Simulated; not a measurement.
Method: DFT PBE, scalar-relativistic, plane waves, PAW. Settings: cutoff 420 eV, Γ-centred meshes spaced at most about 0.3 Å⁻¹, and about 0.25 Å⁻¹ or finer for metals (2π included), Gaussian smearing. Spin is collinear.

These are static total energies at zero pressure.

Compare these two cells of Ni3Pt2, each relaxed at this level.

A. (parallel moments up to 0.8 μB) Space group P-6m2 (No. 187), hexagonal, a = 2.676 Å, c = 21.320 Å. Around Ni on a site of symmetry 3m lie 6 Ni at 2.46 Å and 6 Ni at 2.68 Å; Ni on a site of symmetry -6m2 has 6 Pt at 2.65 Å and 6 Ni at 2.68 Å; around Ni on a second site of symmetry 3m lie 3 Ni at 2.46 Å, 3 Pt at 2.65 Å and 6 Ni at 2.68 Å; Ni on a second site of symmetry -6m2 is surrounded by 6 Ni at 2.46 Å and 6 Ni at 2.68 Å; Pt on its first site is surrounded by 3 Ni at 2.65 Å, 6 Pt at 2.68 Å and 3 Pt at 2.95 Å; 1 more site not described.

B. (parallel moments up to 0.7 μB) Space group C2/m (No. 12), monoclinic, a = 8.250 Å, b = 3.742 Å, c = 5.849 Å, β = 134.1°. Ni on a site of symmetry 2/m is surrounded by 6 Pt at 2.59–2.68 Å and 6 Ni at 2.62–2.67 Å; around Ni on a site of symmetry m lie 6 Pt at 2.57–2.67 Å and 6 Ni at 2.60–2.67 Å; Pt has 9 Ni at 2.57–2.68 Å and 3 Pt at 2.67–2.70 Å.

Question: Which form is favoured at zero pressure, and by what margin per atom?

Answer: B is lower, by 135 meV/atom. A has Ni and Pt ordered on hcp sites, space group P-6m2 (No. 187), 13.2 Å³/atom and no gap on its mesh; B has Ni and Pt ordered on fcc sites, space group C2/m (No. 12), 13.0 Å³/atom and no gap. Counting all near atoms (those within 1.25 times the shortest distance at each site; a plus sign parts nearer from farther groups), A has Ni 12, Pt 9+3 and B has Ni 12, Pt 12. Both come from invented guesses.

These runs have no spin–orbit coupling, which can matter for Pt. Another magnetic order may lie lower. Cells relaxed within their symmetry can be saddle points.
